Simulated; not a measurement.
Polymorphs of GeAs5

Method: DFT PBE, scalar-relativistic, plane waves, PAW. All cells share a 420 eV cutoff and Γ-centred k meshes spaced at most about 0.3 Å⁻¹ (about 0.25 or finer for metals, 2π included). No spin polarisation.

Energies over the elements count from the elements' standard structures at the same level, with no fitted energy shifts.

These are static total energies at zero pressure. The comparison covers the computed candidates alone. The k mesh leaves some 4 meV/atom of noise in the energy of each metallic cell. In P6/mmm at 19.7 Å³/atom, P-62m, P6/mmm at 21.3 Å³/atom, P6/mmm at 30.5 Å³/atom, F-43m and others an odd number of electrons in the primitive cell allows no gap without spin; a larger cell or a magnetic state could open one. The reference form of As is held partly by dispersion forces, which this level lacks.

Invented guesses were relaxed alike, and ends that match in structure were merged. ΔE counts from the first row. Coordination counts As atoms around Ge (those within 1.25 times the shortest such distance or 1.15 times the sum of covalent radii, 1.27 where that leaves under three; a plus sign parts nearer from farther groups; the shortest distance is added where it exceeds 1.18 times the sum of covalent radii). The ends were matched against large subsets of the Crystallography Open Database and the Materials Project, so a missing match doesn't prove that a structure is unreported.

| # | reached from | type and space group | atoms | Å³/atom | coordination | ΔE (meV/atom) | gap on mesh (eV) | in databases |
| --- | --- | --- | --- | --- | --- | --- | --- | --- |
| 1 | BaSn5 type (P6/mmm) | P6/mmm (No. 191) | 6 | 19.7 | Ge 2+12 from 2.9 Å | 0 | 0.00 | no match |
| 2 | Ca5Mg type (P-62m) | P-62m (No. 189) | 6 | 20.3 | Ge 12 from 3.0 Å | 19 | 0.00 | no match |
| 3 | SrAg5 type (P6/mmm) | CaCu5, P6/mmm (No. 191) | 6 | 21.3 | Ge 6+12 from 3.1 Å | 154 | 0.00 | no match |
| 4 | random cell | P6/mmm (No. 191) | 6 | 30.5 | Ge 6+18 from 4.6 Å | 170 | 0.00 | no match |
| 5 | HoCu5 type (F-43m) | F-43m (No. 216) | 6 | 20.5 | Ge 16 from 3.3 Å | 176 | 0.00 | no match |
| 6 | random cell | P4/mmm (No. 123) | 6 | 23.3 | Ge 6 | 216 | 0.00 | no match |
| 7 | random cell | P6/mmm (No. 191) | 6 | 33.1 | Ge 8 | 452 | 0.00 | no match |

The lowest: Space group P6/mmm (No. 191), hexagonal, a = 4.891 Å, c = 5.705 Å. Ge has 2 As at 2.85 Å and 12 As at 3.21 Å; As on a site of symmetry 3m has 4 As at 2.67–2.82 Å, 4 As at 3.04–3.12 Å and 3 Ge at 3.21 Å; As on a site of symmetry 6/mmm is surrounded by 2 Ge at 2.85 Å and 12 As at 3.12 Å. Its energy over the elements is +0.40 eV/atom. A positive value: parting into the elements would lower its energy. An observed structure of this formula, if there is one, may be missing.

```
CELL_PARAMETERS angstrom
4.89118 0.00000 0.00000
-2.44559 4.23588 0.00000
0.00000 0.00000 5.70511
ATOMIC_POSITIONS crystal
Ge 0.00000 0.00000 0.50000
As 0.66667 0.33333 0.76599
As 0.00000 0.00000 0.00000
As 0.66667 0.33333 0.23401
As 0.33333 0.66667 0.23401
As 0.33333 0.66667 0.76599
```

The second: Space group P-62m (No. 189), hexagonal, a = 5.198 Å, c = 5.216 Å. Ge is surrounded by 12 As at 3.00 Å; around As on a site of symmetry m2m lie 2 As at 2.56 Å, 2 Ge at 3.00 Å and 8 As at 3.21–3.25 Å; As on a site of symmetry -6 has 3 As at 3.00 Å, 3 Ge at 3.00 Å and 6 As at 3.21 Å. Counting As atoms around Ge, the first has Ge 2+12 from 2.9 Å and the second has Ge 12 from 3.0 Å. The second holds As–As units of three or more atoms (shortest 2.56 Å); in the first the shortest As–As distance is 2.67 Å, near bonding range too. Cells relaxed within their symmetry can be saddle points. Some candidate types were left out of the draw beforehand, so a known form may be missing.
